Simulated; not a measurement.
LuP (zincblende) at its r2SCAN geometry, run in a PAW code at 4 levels of theory. Note: simulated data, non-magnetic, for a generated structure that need not be the stable one.

The PBE+SOC input:
```yaml
crystal:
  lattice:
    - [0.0, 3.0687481613, 3.0687481613]
    - [3.0687481613, 0.0, 3.0687481613]
    - [3.0687481613, 3.0687481613, 0.0]
  atoms:
    - { symbol: Lu, position: [0.0, 0.0, 0.0] }
    - { symbol: P, position: [0.25, 0.25, 0.25] }
kpoints:
  mp_grid: { grid: [8, 8, 8] }
  band_path:
    path:
      - [0.0, 0.0, 0.0]
      - [-0.5, -0.5, 0.0]
      - [-0.375, -0.375, 0.25]
      - [-0.375, 0.0, 0.375]
      - [0.0, 0.0, 0.5]
      - [-0.5, -0.25, 0.25]
      - [0.0, 0.5, 0.5]
    npoints: 1
hamiltonian:
  xc: pbe
scf:
  occupations: { method: fixed }
  n_extra_bands: 8
magnetization:
  noncollinear: true
  spin_orbit: true
output:
  forces: true
  stress: true
  eigenvalues: true
  write_density: true
  write_potential: true
  elf: true
  volumetric_format: npy
```

Main results, then, where recorded, the levels near the gap in eV from the Fermi energy (columns number the bands from 0), one row a point of the path (Γ, X, U, K, L, W, X):
```
Crystal: 2 atoms, lattice volume = 57.798 Å³
Symmetry: 24 space group operations + 24 with time reversal
Magnetic group: BNS 216.75 (UNI 1577)
```
```
Basis set: ecut = 420 eV, 1139 PW (Γ)
k-points: 29 of 512 (time reversal used)
SCF converged after 8 iterations
Free energy (F): -15507.333786 eV
Fermi energy:    7.268270 eV
--- Stress (GPa, compression-positive) ---
        0.486112       0.000000       0.000000
        0.000000       0.486112       0.000000
        0.000000       0.000000       0.486112
  P = ⅓ Tr σ = 0.4861 GPa (4.861 kbar)
```
```tsv
band_20	band_21	band_22	band_23	band_24	band_25	band_26	band_27	band_28	band_29	band_30	band_31	band_32	band_33	band_34	band_35
-3.095	-3.095	-3.082	-3.082	-0.815	-0.815	-0.811	-0.811	-0.811	-0.811	2.995	2.995	3.763	3.763	3.763	3.763
-3.096	-3.096	-3.085	-3.085	-2.440	-2.440	-0.219	-0.219	0.000	0.000	1.590	1.590	3.214	3.214	4.999	4.999
-3.095	-3.093	-3.090	-3.078	-2.010	-1.989	-1.078	-0.865	-0.210	-0.184	1.855	1.888	3.635	3.718	4.047	4.206
-3.095	-3.093	-3.090	-3.078	-2.010	-1.989	-1.078	-0.865	-0.210	-0.184	1.855	1.888	3.635	3.718	4.047	4.206
-3.100	-3.100	-3.087	-3.087	-2.219	-2.219	-0.532	-0.532	-0.513	-0.513	3.547	3.547	4.132	4.132	4.251	4.251
-3.096	-3.093	-3.088	-3.075	-1.575	-1.557	-1.489	-1.479	-0.326	-0.051	1.731	1.757	3.445	3.661	4.556	4.597
-3.096	-3.096	-3.085	-3.085	-2.440	-2.440	-0.219	-0.219	0.000	0.000	1.590	1.590	3.214	3.214	4.999	4.999
```

The PBE+SOC gap is direct at X: 1.59 eV.

HSE06. Against the first input these blocks differ (the band path and keys that only write files left aside):
```yaml
kpoints:
  mp_grid: { grid: [6, 6, 6] }
hamiltonian:
  xc: hse06
scf:
  occupations: { method: fixed }
  n_extra_bands: 4
```
(magnetization left out)

```
Basis set: ecut = 420 eV, 1139 PW (Γ)
k-points: 16 of 216 (time reversal used)
Exchange kernel: α = 0.2500, screened, ω = 0.2079 Å⁻¹, Wigner–Seitz truncation, v(0) = 1046.8496 eV·Å³, q-mesh 6×6×6
hybrid outer 1: dexx = +1.419e-2 eV, tail = 4.86e-4 eV
hybrid outer 2: dexx = +1.766e-6 eV, tail = 7.96e-8 eV, Δε = 4.86e-3 eV
hybrid SCF converged: 2 outer / 12 inner (+3 warm-up)
Free energy (F): -15490.695276 eV
Fermi energy:    6.646315 eV
--- Stress (GPa, compression-positive) ---
        0.989993       0.000000       0.000000
        0.000000       0.989993       0.000000
        0.000000       0.000000       0.989993
  P = ⅓ Tr σ = 0.9900 GPa (9.900 kbar)
```
```tsv
band_10	band_11	band_12	band_13	band_14	band_15	band_16	band_17
-6.239	-6.202	-0.726	-0.726	-0.726	3.921	4.997	4.997
-6.250	-6.218	-2.553	0.000	0.000	2.436	4.296	6.314
-6.247	-6.219	-2.044	-0.918	-0.089	2.788	4.777	5.329
-6.247	-6.219	-2.044	-0.918	-0.089	2.788	4.777	5.329
-6.238	-6.218	-2.299	-0.396	-0.396	4.677	5.378	5.378
-6.246	-6.219	-1.563	-1.466	-0.106	2.660	4.655	5.904
-6.250	-6.218	-2.553	0.000	0.000	2.436	4.296	6.314
```

The HSE06 gap is direct at X: 2.44 eV. The mean pressure is +1.0 GPa (compression positive), so HSE06 would enlarge the cell's volume. (The program warns that its thresholds are loose for a hybrid's stress.)

DDH-PBE0. Against the first input these blocks differ (the band path and keys that only write files left aside):
```yaml
crystal:
  host: atoms
kpoints:
  mp_grid: { grid: [6, 6, 6] }
hamiltonian:
  xc:
    exchange: pbe
    correlation: pbe
    exx: { coeff: inverse_dielectric }
scf:
  occupations: { method: fixed }
  n_extra_bands: 4
```
(magnetization left out)

```
ε∞ on k-mesh 4×4×4 of a primitive cell: xx 6.8799, yy 6.8799, zz 6.8799; 3/Tr ε∞, of that cell with its empty space = 0.14535030023344586
Basis set: ecut = 420 eV, 1139 PW (Γ)
k-points: 16 of 216 (time reversal used)
hybrid outer 1: dexx = +4.253e-3 eV, tail = 6.12e-5 eV
hybrid outer 2: dexx = +2.107e-7 eV, tail = 9.48e-9 eV, Δε = 1.80e-3 eV
hybrid SCF converged: 2 outer / 11 inner (+3 warm-up)
Free energy (F): -15489.252998 eV
Fermi energy:    6.662720 eV
--- Stress (GPa, compression-positive) ---
        0.832864       0.000000       0.000000
        0.000000       0.832864       0.000000
        0.000000       0.000000       0.832864
  P = ⅓ Tr σ = 0.8329 GPa (8.329 kbar)
```
```tsv
band_10	band_11	band_12	band_13	band_14	band_15	band_16	band_17
-5.219	-5.197	-0.738	-0.738	-0.738	3.946	4.944	4.944
-5.230	-5.204	-2.514	0.000	0.000	2.510	4.285	6.244
-5.228	-5.206	-2.020	-0.912	-0.099	2.842	4.772	5.278
-5.228	-5.206	-2.020	-0.912	-0.099	2.842	4.772	5.278
-5.218	-5.211	-2.262	-0.420	-0.420	4.671	5.337	5.337
-5.228	-5.205	-1.549	-1.457	-0.107	2.714	4.645	5.815
-5.230	-5.204	-2.514	0.000	0.000	2.510	4.285	6.244
```

The DDH-PBE0 gap is direct at X: 2.51 eV. At this geometry DDH-PBE0 finds +0.8 GPa, compression counted positive: its own equilibrium volume is larger. (The program warns that its thresholds are loose for a hybrid's stress.)

Task: Another run on the same cell gave
```
Basis set: ecut = 500 eV, 1459 PW (Γ)
k-points: 16 of 216 (time reversal used)
hybrid outer 1: dexx = +1.350e-2 eV, tail = 1.68e-4 eV
hybrid outer 2: dexx = +1.683e-6 eV, tail = 1.97e-7 eV, Δε = 4.32e-3 eV
hybrid outer 3: dexx = +1.336e-9 eV, tail = 1.56e-9 eV, Δε = 1.13e-4 eV, ΔF = 1.33e-17 eV/Å
hybrid SCF converged: 3 outer / 13 inner (+4 warm-up)
Free energy (F): -15500.579415 eV
Fermi energy:    6.147456 eV
--- Stress (GPa, compression-positive) ---
        0.602020       0.000000       0.000000
        0.000000       0.602020       0.000000
        0.000000       0.000000       0.602020
  P = ⅓ Tr σ = 0.6020 GPa (6.020 kbar)
```
```tsv
band_10	band_11	band_12	band_13	band_14	band_15	band_16	band_17
-6.284	-6.247	-0.739	-0.739	-0.739	4.932	5.999	5.999
-6.294	-6.262	-2.582	0.000	0.000	3.309	5.305	7.314
-6.291	-6.263	-2.061	-0.932	-0.088	3.681	5.761	6.322
-6.291	-6.263	-2.061	-0.932	-0.088	3.681	5.761	6.322
-6.283	-6.264	-2.342	-0.397	-0.397	5.678	6.387	6.387
-6.291	-6.263	-1.540	-1.511	-0.115	3.549	5.615	6.970
-6.294	-6.262	-2.582	0.000	0.000	3.309	5.305	7.314
```
Which level of theory and mesh gave it?

Result: It is r2SCAN0, judged by the exchange loop and the size of the gap (a near hybrid could fit too), on 6×6×6; the blocks that differ from the first input, but for the band path:
```yaml
kpoints:
  mp_grid: { grid: [6, 6, 6] }
hamiltonian:
  xc: r2scan0
scf:
  occupations: { method: fixed }
  n_extra_bands: 4
```
(magnetization left out)
r2SCAN0 gives a direct gap of 3.31 eV at X. At this geometry r2SCAN0 finds +0.6 GPa, compression counted positive: its own equilibrium volume is larger. The stress of a hybrid is loosely converged here.

The hybrids run on coarser meshes, which limits their stresses and small splittings of levels.

Totals of different functionals, or with and without spin-orbit coupling, can't be compared.

Only the levels marked +SOC include spin-orbit coupling.

The meshes of the hybrids are coarse, so their gaps aren't converged to the digits shown.

Cost: 8 timed runs behind this (inputs of 2 atoms) took 3.2 s to 3.4 min of wall time each (median 20 s), on 2 threads (processor not recorded). Of these: PBE band structure, 3.2 s; r2SCAN relaxation, 16 s; PBE relaxation, 16 s; HSE06 single point, 2.3 min; r2SCAN0 single point, 3.4 min. Launch command: `dft run input.yaml --threads 2 --pin off --max-ram 2211MiB --backend cpu --events-out ev --progress --plain --runs-dir out`. This isn't a like-for-like benchmark. The program was a development build.
